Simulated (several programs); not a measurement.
## GeSe (GeS-type puckered monolayer) from semi-empirical methods to plane-wave DFT

GeSe as a GeS-type puckered monolayer, relaxed with r2SCAN in the unnamed code, was computed with several methods. In-plane lattice: a = 4.727 Å, b = 3.767 Å, γ = 90.0°; thickness between the outer nuclei 2.60 Å. Around Ge lie 3 Se at 2.53–2.56 Å; around Se lie 3 Ge at 2.53–2.56 Å. The cell comes from a prototype generator: it can be a known phase or a hypothetical one. Spin polarisation is off.

```yaml
crystal:
  lattice:
    - [4.72700, 0.00000, 0.00000]
    - [0.00000, 3.76668, 0.00000]
    - [0.00000, 0.00000, 28.58980]
  atoms:
    - { symbol: Ge, position: [0.11735, 0.00000, 0.37784] }
    - { symbol: Se, position: [0.48265, 0.50000, 0.37239] }
    - { symbol: Ge, position: [0.61735, 0.50000, 0.28673] }
    - { symbol: Se, position: [0.98265, 0.00000, 0.29218] }
```
Two periodic directions, a and b.

Gaps and times are for a single point on this cell. Times are rough, from shared hosts (Arm Neoverse V1), and each method has its own mesh and cell size. PM6 (MOPAC), PM7 (MOPAC), GFN1-xTB (tblite), GFN2-xTB (tblite) treat a cluster of cells at its zone centre, which samples few k points: where these miss a band edge, the gap comes out too large for that reason alone. Gaps from k meshes are read at a limited set of points (mesh, symmetry points, PBE's band edges), so each method's own least gap may be somewhat smaller. xTB and the PM methods were fitted mostly to molecules, and can miss a solid's gap by electronvolts. Minimal bases can be far off for gaps. Times of the plane-wave ladder aren't listed, since it ran on unlike processors and cards. GLLB-SC's gap includes the derivative discontinuity. d marks a direct gap, i an indirect one (no mark: not told apart).

```csv
method,kind,gap (eV),atoms computed,processor time
PM6 (MOPAC),semi-empirical,4.80,cluster,–
PM7 (MOPAC),semi-empirical,4.46,cluster,–
GFN1-xTB (tblite),tight binding,2.28,cluster,–
GFN2-xTB (tblite),tight binding,2.64,cluster,–
PBE/single zeta (GPAW),small basis,1.71 i,4,–
light PBE (260 eV and a coarse mesh),light plane-wave,1.51 i,4,7.6 s
LDA,semilocal,1.42 i,4,–
PBE+SOC,semilocal,1.48 i,4,–
PBE,semilocal,1.50 i,4,–
GLLB-SC (GPAW),model potential,2.48,4,–
r2SCAN,semilocal,1.79 i,4,–
PBE0,hybrid,2.71 i,4,–
HSE06,hybrid,2.09 i,4,–
HSE06+SOC,hybrid,2.05 i,4,–
```

Against HSE06 (2.09 eV) and with closed or daggered gaps left aside, the nearest gap at the points sampled is that of HSE06+SOC (-0.04 eV) and the farthest that of PM6 (MOPAC) (+2.71 eV). HSE06 is only a yardstick of convenience, and nearness to it can be luck.

Only the rows marked +SOC include spin-orbit coupling.
